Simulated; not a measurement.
# Ni2GeO4: two electronic states of one cell

An SCF can end in more than one state. Here Ni2GeO4, a structure type of another compound, with these elements put in, is run from each state found earlier: which lies lowest, and what else changes?

Method: DFT, PBE, with U_eff = 5.12 eV on Ni d, U_eff = 5.39 eV on O p, plane waves, PAW.

### 1 Geometry

Symmetry: Fd-3m, No. 227, cubic system. Conventional cell: a = 8.205 Å, b = 8.205 Å, c = 8.205 Å, α = 90.00°, β = 90.00°, γ = 90.00°. Ni (site symmetry -3m) has 6 O at 2.10 Å as nearest neighbours. Ge (site symmetry -43m) is surrounded by 4 O at 1.69 Å. Around O (site symmetry 3m) lie 1 Ge at 1.69 Å and 3 Ni at 2.10 Å.

As a file:

```
CELL_PARAMETERS angstrom
0.00000 4.10272 4.10272
4.10272 0.00000 4.10272
4.10272 4.10272 0.00000
ATOMIC_POSITIONS crystal
Ni 0.62500 0.62500 0.62500
Ni 0.12500 0.62500 0.62500
Ni 0.62500 0.62500 0.12500
Ni 0.62500 0.12500 0.62500
Ge 0.00000 0.00000 0.00000
Ge 0.25000 0.25000 0.25000
O 0.36890 0.36890 0.36890
O 0.35670 0.88110 0.88110
O 0.36890 0.36890 0.89330
O 0.88110 0.35670 0.88110
O 0.89330 0.36890 0.36890
O 0.88110 0.88110 0.88110
O 0.36890 0.89330 0.36890
O 0.88110 0.88110 0.35670
```

The states: A, Ni1 up, Ni2 up, Ni3 up, Ni4 down (collinear spin); B, Ni1 up, Ni2 up, Ni3 up, Ni4 up (collinear spin). Each run reads its own saved solution as saved_state.

### 2 State A: the run

Contents of input.yaml:

```yaml
crystal:
  lattice:
    - [0.0, 4.10271963, 4.10271963]
    - [4.10271963, 0.0, 4.10271963]
    - [4.10271963, 4.10271963, 0.0]
  atoms:
    - { symbol: Ni, position: [0.625, 0.625, 0.625], spin: 2.0 }
    - { symbol: Ni, position: [0.125, 0.625, 0.625], spin: 2.0 }
    - { symbol: Ni, position: [0.625, 0.625, 0.125], spin: 2.0 }
    - { symbol: Ni, position: [0.625, 0.125, 0.625], spin: -2.0 }
    - { symbol: Ge, position: [0.0, 0.0, 0.0], spin: 0.0 }
    - { symbol: Ge, position: [0.25, 0.25, 0.25], spin: 0.0 }
    - { symbol: O, position: [0.3689, 0.3689, 0.3689], spin: 0.0 }
    - { symbol: O, position: [0.3567, 0.8811, 0.8811], spin: 0.0 }
    - { symbol: O, position: [0.3689, 0.3689, 0.8933], spin: 0.0 }
    - { symbol: O, position: [0.8811, 0.3567, 0.8811], spin: 0.0 }
    - { symbol: O, position: [0.8933, 0.3689, 0.3689], spin: 0.0 }
    - { symbol: O, position: [0.8811, 0.8811, 0.8811], spin: 0.0 }
    - { symbol: O, position: [0.3689, 0.8933, 0.3689], spin: 0.0 }
    - { symbol: O, position: [0.8811, 0.8811, 0.3567], spin: 0.0 }
kpoints:
  mp_grid: { grid: [5, 5, 5], shift: [0, 0, 0] }
magnetization:
  spin_polarized: true
scf:
  occupations: { method: fermi_dirac, width: 0.0876 }
  lower_state_search: "off"
  max_iter: 200
hamiltonian:
  pseudopotentials: { kind: paw }
  xc: pbe
  hubbard:
    projectors: all-electron-ortho-atomic
    sites:
      - { species: Ni, l: d, u_eff: 5.12 }
      - { species: O, l: p, u_eff: 5.39 }
basis:
  ecutwfc: 420
  fft_grid_basis: typed
output:
  forces: true
  stress: true
  eigenvalues: true
  bader: true
  populations: true
  elf: true
  write_potential: true
  volumetric_format: npy
  dos:
    e_range: [-12, 8]
    de: 0.05
    projected: { site_lists: { Ge: [Ge], Ni: [Ni], O: [O] } }
checkpoint:
  read: saved_state
```

### 4 State B: the run

Contents of input.yaml:

```yaml
crystal:
  lattice:
    - [0.0, 4.10271963, 4.10271963]
    - [4.10271963, 0.0, 4.10271963]
    - [4.10271963, 4.10271963, 0.0]
  atoms:
    - { symbol: Ni, position: [0.625, 0.625, 0.625], spin: 2.0 }
    - { symbol: Ni, position: [0.125, 0.625, 0.625], spin: 2.0 }
    - { symbol: Ni, position: [0.625, 0.625, 0.125], spin: 2.0 }
    - { symbol: Ni, position: [0.625, 0.125, 0.625], spin: 2.0 }
    - { symbol: Ge, position: [0.0, 0.0, 0.0] }
    - { symbol: Ge, position: [0.25, 0.25, 0.25] }
    - { symbol: O, position: [0.3689, 0.3689, 0.3689] }
    - { symbol: O, position: [0.3567, 0.8811, 0.8811] }
    - { symbol: O, position: [0.3689, 0.3689, 0.8933] }
    - { symbol: O, position: [0.8811, 0.3567, 0.8811] }
    - { symbol: O, position: [0.8933, 0.3689, 0.3689] }
    - { symbol: O, position: [0.8811, 0.8811, 0.8811] }
    - { symbol: O, position: [0.3689, 0.8933, 0.3689] }
    - { symbol: O, position: [0.8811, 0.8811, 0.3567] }
kpoints:
  mp_grid: { grid: [5, 5, 5], shift: [0, 0, 0] }
  band_path:
    path:
      - [0.0, 0.0, 0.0]
      - [0.5, 0.0, 0.5]
      - [0.625, 0.25, 0.625]
      - [0.375, 0.375, 0.75]
      - [0.0, 0.0, 0.0]
      - [0.5, 0.5, 0.5]
      - [0.5, 0.25, 0.75]
      - [0.5, 0.0, 0.5]
    npoints: 8
magnetization:
  spin_polarized: true
scf:
  occupations: { method: fermi_dirac, width: 0.0876 }
  lower_state_search: "off"
  max_iter: 200
hamiltonian:
  pseudopotentials: { kind: paw }
  xc: pbe
  hubbard:
    projectors: all-electron-ortho-atomic
    sites:
      - { species: Ni, l: d, u_eff: 5.12 }
      - { species: O, l: p, u_eff: 5.39 }
basis:
  ecutwfc: 420
  fft_grid_basis: typed
output:
  forces: true
  stress: true
  eigenvalues: true
  bader: true
  populations: true
  elf: true
  write_potential: true
  volumetric_format: npy
  dos:
    e_range: [-12, 8]
    de: 0.05
    projected: { site_lists: { Ge: [Ge], Ni: [Ni], O: [O] } }
checkpoint:
  read: saved_state
```

(Steps that only read results are left out.)

**Question.** What will these runs give? Wanted: for each run, free energy; largest site moment; size of the net moment; gap; pressure; largest force.

**Answer**, as computed:

| state | free energy (meV/atom) | largest site moment (μB) | size of the net moment (μB/cell) | gap (eV) | pressure (GPa) | largest force (eV/Å) | SCF cycles |
| --- | --- | --- | --- | --- | --- | --- | --- |
| A | 0.6 | 1.77 | 4.00 | 4.40 | 13.5 | 3.05 | 10 |
| B | 0.0 | 1.76 | 8.00 | 4.39 | 13.5 | 3.05 | 11 |

**Reading.** States B and A are level within 1 meV per atom. The atoms are far from rest (forces to 3.1 eV/Å), so order and character hold for this geometry alone. Gaps that take in a band path and gaps read on the mesh alone aren't sampled alike.

Caveats: gaps of Fe, Co and Ni magnets can come out low on these datasets.

Run times: two timed runs behind this (inputs of 14 atoms) needed 69 s of wall time each, on 2 threads (processor not recorded). The program was a development build.
